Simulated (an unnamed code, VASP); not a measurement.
**Fe: VASP beside the unnamed code**

```
Fe
1.0
    -1.21435    1.21435    1.21435
     1.21435   -1.21435    1.21435
     1.21435    1.21435   -1.21435
Fe
1
Direct
  0.00000 0.00000 0.00000
```

Change from the starting cell: volume scaled by 0.68, PAW files.

Alike in both runs: task single point; functional PBE; k mesh 21 × 21 × 21; occupations fermi-dirac, width 0.1 eV; no spin polarisation.

|  | VASP | unnamed code |
| --- | --- | --- |
| version | VASP 6.6.1 | unnamed code |
| potentials or method | VASP PAW PBE potentials, release 64 (Fe) | PAW with the unnamed code's default frozen-core files, scalar-relativistic |
| plane-wave cutoff (eV) | 520 | 420 |
| valence electrons in the cell | 8 | 16 |

The unnamed code gave:

- pressure (GPa): 243.2

Q: What did VASP give for the same quantities?

A: Pressure (GPa): 243.1.

With one functional, cell and mesh, what is left measures potentials, basis and numerics. The two sets of potentials don't hold the same shells in valence.

Caveats: the cell as given lies far from equilibrium; so large a pressure means that the cell lies far from this level's equilibrium, or that cutoff or potentials fall short (VASP); the run has no spin polarisation. Spin polarisation is off, so any magnetic state and its effect on volume and gap are missing.

Run times:

|  | VASP | unnamed code |
| --- | --- | --- |
| wall time | not given | 2.1 s |
| run on | 1 core | 1 thread |
| processor | AMD EPYC 7R43 (Zen 3) | Arm Neoverse V2 |
| launch command | `mpirun -np 1 vasp_std > vasp.out` | `dft run input.yaml --threads 1 --pin off --max-ram 2048MiB --backend cpu --events-out ev --progress --plain --runs-dir out` |

Each run was timed once on a host shared with other jobs, which can slow it. A time includes anything else that the run computed. The unnamed code was a development build.
